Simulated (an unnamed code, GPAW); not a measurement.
ZrS₂: PBE in single-zeta orbitals, run from Python

These are simulated results from GPAW 26.7.0, not measurements. The cell was built from a prototype and was relaxed with r2SCAN in plane waves (unnamed code). Not every such cell is a known phase. All runs are without spin polarisation.

Space group Fm-3m (No. 225), cubic; conventional cell a = 6.257 Å, 20.41 Å³ an atom. Zr has 8 S at 2.71 Å; S has 4 Zr at 2.71 Å.

The basis is minimal: single zeta, one radial function for each shell that the log's basis lists. It describes the filled bands fairly and the empty ones poorly.

run.py reads:

```python
import json
from ase import Atoms
from gpaw import GPAW, PW, FermiDirac

atoms = Atoms(['Zr', 'S', 'S'],
              cell=[[-0.0, 3.128364, 3.128364], [3.128364, -0.0, 3.128364], [3.128364, 3.128364, 0.0]],
              scaled_positions=[[0.0, -0.0, -0.0], [0.25, 0.25, 0.25], [0.75, 0.75, 0.75]],
              pbc=True)
calc = GPAW(mode='lcao', basis='sz(dzp)', h=0.2, xc='PBE', kpts={'size': (4, 4, 4), 'gamma': True},
            occupations=FermiDirac(0.02), maxiter=100, legacy_gpaw=True, txt='gpaw.txt')
atoms.calc = calc
res = {'energy': atoms.get_potential_energy(force_consistent=True)}
res['electrons'] = calc.get_number_of_electrons()
res['k'] = calc.get_ibz_k_points().tolist()
res['levels'] = [calc.get_eigenvalues(kpt=i).tolist() for i in range(len(res['k']))]
points = [[0.0, 0.0, 0.0], [0.5, 0.0, 0.5], [0.625, 0.25, 0.625], [0.375, 0.375, 0.75], [0.5, 0.5, 0.5], [0.5, 0.25, 0.75], [0.5, 0.05, 0.55], [0.525, 0.05, 0.525]]
bands = calc.fixed_density(kpts=points, symmetry='off', txt='bands.txt')
res['points'] = [bands.get_eigenvalues(kpt=i).tolist() for i in range(len(points))]
json.dump(res, open('results.json', 'w'))
print('free energy (eV):', round(res['energy'], 5))
```

Command: `python run.py`.

The log gpaw.txt, trimmed of paths, versions and times, then the last line on the terminal. An iter line gives the energy in eV and the logarithms of the changes of orbitals (plane waves alone) and density (c: converged):

```
___ ___ ___ _ _ _
 |   |   |_  | | | |

 | | | | | . | | | |

 |__ |  _|___|_____|  26.7.0
 |___|_|

Input parameters:
  basis: sz(dzp)
  h: 0.2
  kpts: {gamma: True,
         size: (4, 4, 4)}
  maxiter: 100
  mode: lcao
  occupations: {fixmagmom: False,
                name: fermi-dirac,
                width: 0.02}
  xc: PBE

System changes: positions, numbers, cell, pbc, initial_charges, initial_magmoms

Initialize ...

species:
  Zr:
    name:    Zirconium
    Z:       40.0
    valence: 12
    core:    28
    charge:  0.0  # [|e|]
    compensation charges:
      type: gauss
      rc: 0.40  # [Å]
      lmax: 2
    cutoffs:
      filter: 2.39  # [Å]
      core: 1.59  # [Å]
    projectors
    | kind |    occ | energy [eV] | rcut [Å] |

    |------|--------|-------------|----------|

    |   4s |  2.000 |     -54.478 |    1.323 |

    |   5s |  2.000 |      -4.438 |    1.323 |

    |   4p |  6.000 |     -32.467 |    1.334 |

    |   5p |  0.000 |      -1.470 |    1.334 |

    |   4d |  2.000 |      -3.600 |    1.244 |

    |    d |        |      23.611 |    1.244 |

    LCAO basis set for Zr:
      Name: sz(dzp)
      Number of radial functions: 5
      Number of spherical harmonics: 13
        l=0, rc=3.8594 Bohr: 4s-sz confined orbital
        l=0, rc=10.2031 Bohr: 5s-sz confined orbital
        l=1, rc=4.4531 Bohr: 4p-sz confined orbital
        l=1, rc=13.3594 Bohr: 5p-sz confined orbital
        l=2, rc=7.9062 Bohr: 4d-sz confined orbital
      Number of RI-basis functions 0

  S:
    name:    Sulfur
    Z:       16.0
    valence: 6
    core:    10
    charge:  0.0  # [|e|]
    compensation charges:
      type: gauss
      rc: 0.24  # [Å]
      lmax: 2
    cutoffs:
      filter: 1.77  # [Å]
      core: 1.66  # [Å]
    projectors
    | kind |    occ | energy [eV] | rcut [Å] |

    |------|--------|-------------|----------|

    |   3s |  2.000 |     -17.254 |    0.974 |

    |   3p |  4.000 |      -7.008 |    0.979 |

    |    s |        |       9.957 |    0.974 |

    |    p |        |      20.203 |    0.979 |

    |    d |        |       0.000 |    0.900 |

    LCAO basis set for S:
      Name: sz(dzp)
      Number of radial functions: 2
      Number of spherical harmonics: 4
        l=0, rc=5.5156 Bohr: 3s-sz confined orbital
        l=1, rc=6.9375 Bohr: 3p-sz confined orbital
      Number of RI-basis functions 0

Reference energy: -119608.811030  # eV

Spin-paired calculation

Convergence criteria:
 Maximum [total energy] change in last 3 cyles: 0.0005 eV / valence electron
 Maximum integral of absolute [dens]ity change: 0.0001 electrons / valence electron
 Maximum integral of absolute [eigenst]ate change: 4e-08 eV^2 / valence electron
 Maximum number of scf [iter]ations: 100
 (Square brackets indicate name in SCF output, whereas a 'c' in
 the SCF output indicates the quantity has converged.)

Symmetries present (total): 48

  ( 1  0  0)  ( 1  0  0)  ( 1  0  0)  ( 1  0  0)  ( 1  0 -1)  ( 1  0 -1)
  ( 1  0 -1)  ( 1 -1  0)  ( 0  1  0)  ( 0  0  1)  ( 1  0  0)  ( 1 -1  0)
  ( 1 -1  0)  ( 1  0 -1)  ( 0  0  1)  ( 0  1  0)  ( 1 -1  0)  ( 1  0  0)

  ( 1  0 -1)  ( 1  0 -1)  ( 1 -1  0)  ( 1 -1  0)  ( 1 -1  0)  ( 1 -1  0)
  ( 0  1 -1)  ( 0  0 -1)  ( 1  0  0)  ( 1  0 -1)  ( 0 -1  1)  ( 0 -1  0)
  ( 0  0 -1)  ( 0  1 -1)  ( 1  0 -1)  ( 1  0  0)  ( 0 -1  0)  ( 0 -1  1)

  ( 0  1  0)  ( 0  1  0)  ( 0  1  0)  ( 0  1  0)  ( 0  1 -1)  ( 0  1 -1)
  ( 1  0  0)  ( 0  1 -1)  ( 0  0  1)  (-1  1  0)  ( 1  0 -1)  ( 0  1  0)
  ( 0  0  1)  (-1  1  0)  ( 1  0  0)  ( 0  1 -1)  ( 0  0 -1)  (-1  1  0)

  ( 0  1 -1)  ( 0  1 -1)  ( 0  0  1)  ( 0  0  1)  ( 0  0  1)  ( 0  0  1)
  ( 0  0 -1)  (-1  1  0)  ( 1  0  0)  ( 0  1  0)  ( 0 -1  1)  (-1  0  1)
  ( 1  0 -1)  ( 0  1  0)  ( 0  1  0)  ( 1  0  0)  (-1  0  1)  ( 0 -1  1)

  ( 0  0 -1)  ( 0  0 -1)  ( 0  0 -1)  ( 0  0 -1)  ( 0 -1  1)  ( 0 -1  1)
  ( 1  0 -1)  ( 0  1 -1)  ( 0 -1  0)  (-1  0  0)  ( 1 -1  0)  ( 0  0  1)
  ( 0  1 -1)  ( 1  0 -1)  (-1  0  0)  ( 0 -1  0)  ( 0 -1  0)  (-1  0  1)

  ( 0 -1  1)  ( 0 -1  1)  ( 0 -1  0)  ( 0 -1  0)  ( 0 -1  0)  ( 0 -1  0)
  ( 0 -1  0)  (-1  0  1)  ( 1 -1  0)  ( 0  0 -1)  ( 0 -1  1)  (-1  0  0)
  ( 1 -1  0)  ( 0  0  1)  ( 0 -1  1)  (-1  0  0)  ( 1 -1  0)  ( 0  0 -1)

  (-1  1  0)  (-1  1  0)  (-1  1  0)  (-1  1  0)  (-1  0  1)  (-1  0  1)
  ( 0  1  0)  ( 0  1 -1)  (-1  0  1)  (-1  0  0)  ( 0  0  1)  ( 0 -1  1)
  ( 0  1 -1)  ( 0  1  0)  (-1  0  0)  (-1  0  1)  ( 0 -1  1)  ( 0  0  1)

  (-1  0  1)  (-1  0  1)  (-1  0  0)  (-1  0  0)  (-1  0  0)  (-1  0  0)
  (-1  1  0)  (-1  0  0)  ( 0  0 -1)  ( 0 -1  0)  (-1  1  0)  (-1  0  1)
  (-1  0  0)  (-1  1  0)  ( 0 -1  0)  ( 0  0 -1)  (-1  0  1)  (-1  1  0)

64 k-points: 4 x 4 x 4 Monkhorst-Pack grid + [1/8,1/8,1/8]
8 k-points in the irreducible part of the Brillouin zone
       k-points in crystal coordinates                weights
   0:     0.00000000    0.00000000    0.00000000          1/64
   1:     0.25000000    0.25000000    0.00000000          6/64
   2:     0.25000000    0.25000000    0.25000000          8/64
   3:     0.50000000    0.25000000   -0.25000000          6/64
   4:     0.50000000    0.25000000    0.25000000         12/64
   5:     0.50000000    0.50000000    0.00000000          3/64
   6:     0.50000000    0.50000000    0.25000000         24/64
   7:     0.50000000    0.50000000    0.50000000          4/64

Wave functions: LCAO
  Diagonalizer: Serial LAPACK
  Atomic Correction: dense with blas
  Data-type: complex

Occupation numbers: Fermi-Dirac:
  width: 0.0200  # eV

Eigensolver
   LCAO using direct dense diagonalizer

Densities:
  Coarse grid: 20*20*20 grid
  Fine grid: 40*40*40 grid
  Total Charge: 0.000000

Density mixing:
  Method: separate
  Backend: msr1
  Linear mixing parameter: 0.05
  old densities: 10
  Width of damping distribution: 1.1
  Damping of long wavelength oscillations: 20

Hamiltonian:
  XC and Coulomb potentials evaluated on a 40*40*40 grid
  Using the PBE Exchange-Correlation functional
  Interpolation: tri-quintic (5. degree polynomial)
  Poisson solver: FastPoissonSolver using
    Stencil: 12*3+1=37 point O(h^6) finite-difference Laplacian
    FFT axes: [np.int64(0), np.int64(1), np.int64(2)]
    FST axes: []

XC parameters: PBE with 2 nearest neighbor stencil

Total number of cores used: 1

Number of atoms: 3
Number of atomic orbitals: 21
Number of bands in calculation: 19
Number of valence electrons: 24
Bands to converge: occupied
Positions:
   0 Zr     0.000000    0.000000    0.000000    ( 0.0000,  0.0000,  0.0000)
   1 S      1.564182    1.564182    1.564182    ( 0.0000,  0.0000,  0.0000)
   2 S      4.692546    4.692546    4.692546    ( 0.0000,  0.0000,  0.0000)

Unit cell:
           periodic     x           y           z      points  spacing
  1. axis:    yes   -0.000000    3.128364    3.128364    20     0.1806
  2. axis:    yes    3.128364   -0.000000    3.128364    20     0.1806
  3. axis:    yes    3.128364    3.128364    0.000000    20     0.1806

  Lengths:   4.424175   4.424175   4.424175
  Angles:   60.000000  60.000000  60.000000

Effective grid spacing dv^(1/3) = 0.1971

iter:   1   -18.369913        c
iter:   2   -18.167794        c -1.14
iter:   3   -17.727155        c -1.20
iter:   4   -17.718630        c -1.64
iter:   5   -17.719527c       c -1.78
iter:   6   -17.714534c       c -2.29
iter:   7   -17.714565c       c -3.49
iter:   8   -17.714493c       c -3.33
iter:   9   -17.714495c       c -4.75c

Converged after 9 iterations.

Energy contributions relative to reference atoms: (reference = -119608.811030)

Kinetic:        +13.775456
Potential:      -14.283883
External:        +0.000000
XC:             -17.469533
Entropy (-ST):   -0.001334
Local:           +0.264132
SIC:             +0.000000
--------------------------
Free energy:    -17.715162
Extrapolated:   -17.714495

Showing only first 2 kpts
 Kpt  Band  Eigenvalues  Occupancy
  0    10      6.96633    2.00000
  0    11      6.96856    2.00000
  0    12      7.99231    1.95968
  0    13      7.99231    1.95968

  1    10      6.60312    2.00000
  1    11      6.60438    2.00000
  1    12      8.34584    0.00000
  1    13      8.63090    0.00000

Fermi level: 8.06998

No gap
No difference between direct/indirect transitions

free energy (eV): -17.71516
```

The gap in the log is over the mesh alone; results.json adds the listed points. PBE in single-zeta orbitals gives no gap (an overlap of 0.09 eV at the points read). On the same cell, plane-wave PBE (unnamed code, 8×8×8 k points and the special points) gives no gap (an overlap of 0.14 eV at the points read) and r2SCAN a gap of 0.13 eV; on shared hosts these took about 2.4 and 7.3 core-seconds on the 3-atom cell. Semilocal gaps usually lie below measured ones.
